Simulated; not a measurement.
Method: DFT PBE, scalar-relativistic, plane waves, PAW. Settings: cutoff 420 eV, Γ-centred meshes spaced at most about 0.3 Å⁻¹ (2π included), Gaussian smearing. No spin polarisation.

All energies are static (0 K, no zero-point motion).

**Question.** Order these relaxed structures of Mg2ZnS3 by energy, lowest first, with the energy over the lowest of them.
A.

```xyz
6
Lattice="-1.9832 5.9578 2.8069 1.9832 -5.9578 2.8069 1.9832 5.9578 -2.8069" Properties=species:S:1:pos:R:3 pbc="T T T"
Mg    1.9832   -1.9665    2.8054
Mg    1.9832    1.9665    2.8054
Zn    0.0000    0.0000    0.0057
S     0.0000    5.9578    1.4862
S     1.9832    4.0204   -1.4462
S     0.0000    1.9374    1.3607
```

B.

```xyz
6
Lattice="1.8883 1.0902 9.3073 -1.8883 1.0902 9.3073 0.0000 -2.1804 9.3073" Properties=species:S:1:pos:R:3 pbc="T T T"
Mg    0.0000    0.0000   16.8743
Mg    0.0000    0.0000   23.1425
Zn    0.0000    0.0000   10.4552
S     0.0000    0.0000    0.0568
S     0.0000    0.0000   12.6881
S     0.0000    0.0000    6.3058
```

C.

```xyz
6
Lattice="3.4425 0.0000 0.0000 0.0000 3.5268 0.0000 0.0000 0.0000 9.8558" Properties=species:S:1:pos:R:3 pbc="T T T"
Mg    0.0000    0.0000    9.5527
Mg    0.0000    1.7634    6.3008
Zn    1.7213    0.0000    3.1268
S     1.7213    1.7634    8.4066
S     1.7213    1.7634    1.7204
S     1.7213    0.0000    5.3881
```

**Answer.** A (0 meV/atom), B (65 meV/atom), C (365 meV/atom). Forms: A Imm2; B R3m; C Pmm2. Counting S atoms around Mg and Zn (those within 1.25 times the shortest such distance or 1.15 times the sum of covalent radii, 1.27 where that leaves under three; a plus sign parts nearer from farther groups; a slash parts the counts of unlike sites): A has Mg 4, Zn 4; B has Mg 3+3, Zn 1+3; C has Mg 6/4+4, Zn 3. All come from invented guesses. The lowest form computed isn't among them: it has Mg and Zn ordered on wurtzite sites, space group Cmc2_1 (No. 36), 22.1 Å³/atom and lies 7 meV/atom below the best shown.

Cells relaxed within their symmetry can be saddle points. Some candidate types were left out of the draw beforehand, so a known form may be missing.
